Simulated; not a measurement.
# Ga2AsP: the band gap up the ladder of functionals

One table from this session's results is given with a row withheld; the runs are named, their logs left out.

Program: an electronic-structure code. PAW datasets, plane waves. These are computed values for a spin-unpolarised cell that may be hypothetical; none is a measurement.

### Starting point

The cell was relaxed beforehand with r2SCAN.

It is orthorhombic, Pmn2_1 (No. 31); a = 3.918 Å, b = 6.783 Å, c = 6.456 Å in the conventional setting, 21.45 Å³ an atom. Around P lie 4 Ga at 2.36–2.39 Å; around As lie 4 Ga at 2.43–2.45 Å; around Ga lie 3 P at 2.38–2.39 Å and 1 As at 2.45 Å; around Ga lie 1 P at 2.36 Å and 3 As at 2.43–2.44 Å.

The structure in full:

Space group Pmn2_1 (No. 31). a = 3.918 Å, b = 6.783 Å, c = 6.456 Å, α = 90.00°, β = 90.00°, γ = 90.00°
| atom | site | symmetry | x | y | z |
| --- | --- | --- | --- | --- | --- |
| P | 2a | m.. | 0.0000 | 0.9202 | 0.9985 |
| As | 2a | m.. | 0.5000 | 0.4139 | 0.0025 |
| Ga | 2a | m.. | 0.0000 | 0.9235 | 0.3680 |
| Ga | 2a | m.. | 0.5000 | 0.4090 | 0.3810 |

The first run:

Contents of input.yaml:

```yaml
crystal:
  lattice:
    - [3.9184460833, 0.0, 0.0]
    - [0.0, 6.7834948045, 0.0]
    - [0.0, 0.0, 6.4564736989]
  atoms:
    - { symbol: P, position: [0.0, 0.9202297987, -0.0014670432] }
    - { symbol: As, position: [0.5, 0.4138774479, 0.0025080727] }
    - { symbol: P, position: [0.5, 0.0797702013, 0.4985329568] }
    - { symbol: As, position: [0.0, 0.5861225521, 0.5025080727] }
    - { symbol: Ga, position: [0.0, 0.9234649534, 0.3679605981] }
    - { symbol: Ga, position: [0.5, 0.4089926258, 0.3809983724] }
    - { symbol: Ga, position: [0.5, 0.0765350466, 0.8679605981] }
    - { symbol: Ga, position: [0.0, 0.5910073742, 0.8809983724] }
kpoints:
  mp_grid: { grid: [6, 4, 4] }
  band_path:
    path:
      - [[0.0, 0.0, 0.0], [0.5, 0.0, 0.0], [0.5, 0.5, 0.0], [0.0, 0.5, 0.0], [0.0, 0.0, 0.0], [0.0, 0.0, 0.5], [0.5, 0.0, 0.5], [0.5, 0.5, 0.5], [0.0, 0.5, 0.5], [0.0, 0.0, 0.5]]
      - [[0.5, 0.0, 0.0], [0.5, 0.0, 0.5]]
      - [[0.0, 0.5, 0.0], [0.0, 0.5, 0.5]]
      - [[0.5, 0.5, 0.0], [0.5, 0.5, 0.5]]
    npoints: 10
hamiltonian:
  xc: pbe
scf:
  occupations: { method: fermi_dirac, width: 0.02 }
  n_extra_bands: 6
output:
  forces: true
  stress: true
  eigenvalues: true
```

Started as:

```
$ dft run input.yaml --threads 4 --pin off --max-ram 6451MiB --backend cpu --events-out ev --progress --plain --runs-dir out
```

Steps of the session up to this table: PBE bands along the symmetry lines; r2SCAN at the same geometry; Single point with HSE06; PBE+SOC; Single point with PBE0.

One of the session's tables, all rows but one given; the rest of the session is left out.

```
  level  gap (eV)
    PBE      0.92
 r2SCAN         ?
  HSE06      1.70
PBE+SOC      0.88
   PBE0      2.37
```

Q: Estimate the row for r2SCAN from the others.

As computed: gap (eV): 1.29. In the column «gap (eV)» it lies between PBE (0.92) and HSE06 (1.70).

Meshes: PBE 6×4×4, r2SCAN 6×4×4, HSE06 4×2×2, PBE+SOC 6×4×4, PBE0 4×2×2

In words: The gap runs from 0.88 eV (PBE+SOC) to 2.37 eV (PBE0). Against HSE06, PBE is short by 0.78 eV, at 54 % of it, and r2SCAN 76 %. PBE0 lies 0.67 eV above HSE06, which differs from it by screening the long-range exchange.

Caveats from the session: Warnings in the runs' records: stress exchange threshold loose, stress scf threshold loose.

Time and hardware: 5 timed runs behind this (inputs of 8 atoms) needed 22 s to 1.9 min of wall time each (median 1.7 min), on 4 threads of Arm Neoverse V2. Of these: r2SCAN single point, 22 s; PBE band structure, 27 s; PBE0 single point, 1.7 min; HSE06 single point, 1.7 min. Each time covers all that its run computed. The hosts were shared, so the times are rough. The program was a development build.
